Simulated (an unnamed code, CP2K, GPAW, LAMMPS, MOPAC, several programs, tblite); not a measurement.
Many methods on one cell: CsBr (NiAs type)

CsBr built on the NiAs prototype, relaxed with r2SCAN in the unnamed code, was computed with several methods. The symmetry is P6_3/mmc (No. 194, hexagonal); conventional cell a = 5.036 Å, c = 8.879 Å, 48.75 Å³ an atom. Cs has 6 Br at 3.66 Å; Br has 6 Cs at 3.66 Å. The cell comes from a prototype generator: it can be a known phase or a hypothetical one. Spin polarisation is off.

```yaml
crystal:
  lattice:
    - [5.03573, 0.00000, 0.00000]
    - [-2.51787, 4.36107, 0.00000]
    - [0.00000, 0.00000, 8.87862]
  atoms:
    - { symbol: Cs, position: [0.00000, 0.00000, 0.00000] }
    - { symbol: Cs, position: [0.00000, 0.00000, 0.50000] }
    - { symbol: Br, position: [0.33333, 0.66667, 0.25000] }
    - { symbol: Br, position: [0.66667, 0.33333, 0.75000] }
```

Gaps and times are for a single point on this cell; volume and bulk modulus come from each method's own relaxation or energy curve at fixed shape, which is too stiff where a cell has free coordinates or axes. Times are rough, from shared hosts (AMD EPYC 7571), and each method has its own mesh and cell size. A double dagger marks a value from a curve with shape and coordinates held. A star marks a curve whose lowest point is an end point. PM6 (MOPAC), PM7 (MOPAC), GFN2-xTB (tblite) treat a cluster of cells at its zone centre, which samples few k points: where these miss a band edge, the gap comes out too large for that reason alone. Gaps from k meshes are read at a limited set of points (mesh, symmetry points, PBE's band edges), so each method's own least gap may be somewhat smaller. Force fields have no electrons; where one was fitted to this phase, its volume and modulus reflect the fit. xTB and the PM methods were fitted mostly to molecules, and can miss a solid's gap by electronvolts. Minimal bases can be far off for gaps. GLLB-SC's gap includes the derivative discontinuity. d marks a direct gap, i an indirect one (no mark: not told apart), a dash a value that wasn't computed or didn't pass its checks.

```json
{"method": "ffield.eim (LAMMPS)", "kind": "force field", "gap (eV)": "–", "own volume (Å³/atom)": "–", "bulk modulus (GPa)": "–", "atoms computed": "4", "processor time": "–"}
{"method": "PM6 (MOPAC)", "kind": "semi-empirical", "gap (eV)": "8.44", "own volume (Å³/atom)": "–", "bulk modulus (GPa)": "–", "atoms computed": "16", "processor time": "–"}
{"method": "PM7 (MOPAC)", "kind": "semi-empirical", "gap (eV)": "6.86", "own volume (Å³/atom)": "43.89*‡", "bulk modulus (GPa)": "–", "atoms computed": "16", "processor time": "–"}
{"method": "GFN2-xTB (tblite)", "kind": "tight binding", "gap (eV)": "6.80", "own volume (Å³/atom)": "–", "bulk modulus (GPa)": "–", "atoms computed": "16", "processor time": "–"}
{"method": "light PBE (260 eV, its own mesh)", "kind": "light plane-wave", "gap (eV)": "4.33 d", "own volume (Å³/atom)": "50.37‡", "bulk modulus (GPa)": "10‡", "atoms computed": "4", "processor time": "5.1 s"}
{"method": "PBE", "kind": "semilocal", "gap (eV)": "4.32 d", "own volume (Å³/atom)": "50.49", "bulk modulus (GPa)": "10‡", "atoms computed": "4", "processor time": "20 s"}
{"method": "PBE/SZV (CP2K)", "kind": "small basis", "gap (eV)": "3.11 d", "own volume (Å³/atom)": "54.23*‡", "bulk modulus (GPa)": "–", "atoms computed": "4", "processor time": "–"}
{"method": "r2SCAN", "kind": "semilocal", "gap (eV)": "4.89 d", "own volume (Å³/atom)": "48.75", "bulk modulus (GPa)": "12‡", "atoms computed": "4", "processor time": "47 s"}
{"method": "PBE/DZVP (CP2K)", "kind": "small basis", "gap (eV)": "4.42 d", "own volume (Å³/atom)": "50.83‡", "bulk modulus (GPa)": "11‡", "atoms computed": "4", "processor time": "–"}
{"method": "GLLB-SC (GPAW)", "kind": "model potential", "gap (eV)": "8.42", "own volume (Å³/atom)": "–", "bulk modulus (GPa)": "–", "atoms computed": "4", "processor time": "–"}
```

Against r2SCAN (4.89 eV) the nearest gap at the points sampled is that of PBE/DZVP (CP2K) (-0.47 eV) and the farthest that of PM6 (MOPAC) (+3.55 eV). r2SCAN is only a yardstick of convenience: semilocal gaps usually lie below measured ones, which GLLB-SC and hybrids aim to mend.

Volumes against r2SCAN's: PBE +3.6 %.

Runs without a result: GFN1-xTB (tblite) (single point), PBE/single zeta (GPAW) (single point).

Spin-orbit coupling is left out.
